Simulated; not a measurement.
## A N vacancy in β-Si3N4, 41 atoms, charge +2 (first site at 0.700, 0.670, 0.417 in fractions of the cell)

All numbers come from an electronic-structure code (PAW, plane waves, no spin–orbit coupling) at the single k point (¼, ¼, ¼) without its symmetry partners. The atoms were relaxed with PBEsol in a fixed cell; other functionals are single points on those atoms unless said otherwise. The valence top and gap of the host come from its small cell on a dense mesh, with the band extrema sought between the mesh points, lined up by the mean potential, PBEsol gap 4.19 eV, HSE06 (atoms relaxed with HSE06) gap 5.76 eV. The charge correction uses an assumed dielectric constant of 8.

Relaxed structure:

```
Si N
1.0
     7.62472    0.00000    0.00000
    -3.81236    6.60320    0.00000
     0.00000    0.00000    8.73130
Si N
18 23
Direct
  0.17265 0.76669 0.08096
  0.15437 0.74808 0.41654
  0.17261 0.76660 0.75195
  0.23762 0.40551 0.08275
  0.23784 0.40466 0.41649
  0.23758 0.40550 0.75023
  0.59098 0.82574 0.08403
  0.53386 0.89336 0.41653
  0.59088 0.82582 0.74888
  0.83789 0.23514 0.24834
  0.83788 0.23536 0.58457
  0.82962 0.23031 0.91638
  0.76498 0.58546 0.24283
  0.76492 0.58591 0.58993
  0.76503 0.59105 0.91632
  0.41132 0.17191 0.24590
  0.41115 0.17186 0.58698
  0.41039 0.17339 0.91640
  0.33077 0.66480 0.08679
  0.32489 0.66203 0.41646
  0.33080 0.66480 0.74627
  0.67120 0.33093 0.25032
  0.67111 0.33129 0.58283
  0.67072 0.33260 0.91617
  0.33350 0.02796 0.08262
  0.36065 0.01604 0.41646
  0.33338 0.02790 0.75024
  0.97622 0.29863 0.08251
  0.97747 0.30449 0.41647
  0.97626 0.29892 0.75041
  0.69383 0.66686 0.08393
  0.69320 0.66650 0.74882
  0.67044 0.97263 0.25101
  0.67041 0.97298 0.58203
  0.66912 0.96776 0.91648
  0.02384 0.70478 0.24934
  0.02391 0.70493 0.58361
  0.02679 0.70052 0.91643
  0.30842 0.32898 0.25217
  0.30817 0.32881 0.58075
  0.30740 0.33156 0.91643
```

Chemical potentials μ are those of reference phases of the elements at zero temperature by the same functional (the usual solids, diamond for C, grey Sn, and the molecules H2, N2, O2, F2, Cl2, Br2 and S8).

| functional | E(defect) − E(host) − Σ nμ + q·E_VBM (eV) | monopole (eV) | alignment (eV) | formation energy at E_F = VBM (eV) | moment (μB) | wall time, shared host |
| --- | --- | --- | --- | --- | --- | --- |
| PBEsol | 3.87 | 1.33 | -0.46 | 4.74 | 1.0 | 9.3 s on NVIDIA GB300 (relaxation) |
| HSE06 (atoms relaxed with HSE06) | 2.44 | 1.33 | -0.44 | 3.33 | 1.0 | 19 s on NVIDIA GB300 (relaxation) |

HSE06 (atoms relaxed with HSE06) one-electron levels near the gap (the ten most localised at most), from the host's valence top, not corrected for the charge's images:

| level (eV) | spin | filling | atoms sharing it | element of the atom with most weight |
| --- | --- | --- | --- | --- |
| -0.02 | up | 1.00 | 10.5 | Si |
| 1.98 | down | 0.00 | 6.2 | Si |
| 3.83 | up | 0.00 | 5.1 | Si |
| 4.86 | down | 0.00 | 5.8 | Si |
| 5.82 | up | 0.00 | 25.5 | spread |
| 5.89 | down | 0.00 | 23.5 | spread |
| 5.96 | up | 0.00 | 21.8 | spread |

All elements are taken at their own reference at once; growth conditions shift these energies, within the limits that competing phases set.

One k point and a cell of this size can leave errors of several tenths of an eV in such numbers.

The relaxed coordinates show a strongly asymmetric vacancy. Of the three Si atoms that lost a N neighbour, one has moved away from the empty site, through the plane of its remaining N neighbours, towards a N atom behind it. The resulting contact is long and probably a weak donor bond from the N lone pair, which stabilises the electron-poor Si, much as in the puckered oxygen vacancy of silica.

The other two Si atoms stay facing each other across the vacancy. Removing two of the three dangling-bond electrons of the neutral vacancy leaves one, in line with the moment of 1.0 μB. This suggests a one-electron Si–Si bond, with the empty spin-down level at 1.98 eV as the exchange-split partner of the occupied state and the higher Si levels as antibonding combinations. Whether the occupied level lies in the gap or merges with the N 2p valence band remains open.

The lower HSE06 formation energy probably reflects mainly a deeper valence top, the reference for both removed electrons. An unpuckered +2 geometry was not compared.
